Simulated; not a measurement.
The calculation used DFT PBE, scalar-relativistic, plane waves, PAW. All cells share a 420 eV cutoff and Γ-centred k meshes spaced at most about 0.3 Å⁻¹ (about 0.25 or finer for metals, 2π included). No spin polarisation.

These are static total energies at zero pressure.

Two forms of Lu3HfBe4 were relaxed alike.

A.

```
Lu Hf Be
1.0
    -3.26008    3.26008    3.26008
     3.26008   -3.26008    3.26008
     3.26008    3.26008   -3.26008
Lu Hf Be
3 1 4
Direct
  0.00000 0.50000 0.50000
  0.50000 0.00000 0.50000
  0.50000 0.50000 0.00000
  0.00000 0.00000 0.00000
  0.50000 0.50000 0.50000
  0.00000 0.00000 0.50000
  0.00000 0.50000 0.00000
  0.50000 0.00000 0.00000
```

B.

```
Lu Hf Be
1.0
     3.23068    1.86523    4.02622
    -3.23068    1.86523    4.02622
     0.00000   -3.73047    4.02622
Lu Hf Be
3 1 4
Direct
  0.83465 0.32804 0.83465
  0.83465 0.83465 0.32804
  0.32804 0.83465 0.83465
  0.23845 0.23845 0.23845
  0.55858 0.23095 0.55858
  0.55858 0.55858 0.23095
  0.23095 0.55858 0.55858
  0.82503 0.82503 0.82503
```

Problem. Which form is favoured at zero pressure, and by what margin per atom?

Solution. A is lower, by 231 meV/atom. A has space group Im-3m (No. 229), 17.3 Å³/atom and no gap on its mesh; B has space group R3m (No. 160), 18.2 Å³/atom and no gap. Counting all near atoms (those within 1.25 times the shortest distance at each site; a plus sign parts nearer from farther groups; a slash parts the counts of unlike sites), A has Lu 8+6, Hf 8+6, Be 8+6 and B has Lu 5+4, Hf 3+9, Be 2+1/9. The denser one is the lower, and pressure would at first widen the difference. Even the lower one lies +0.06 eV/atom against the reference forms of the elements (uncorrected), so neither is stable at this level. Both come from invented guesses.

Spin–orbit coupling, which can matter for Hf, is left out. Cells relaxed within their symmetry can be saddle points.
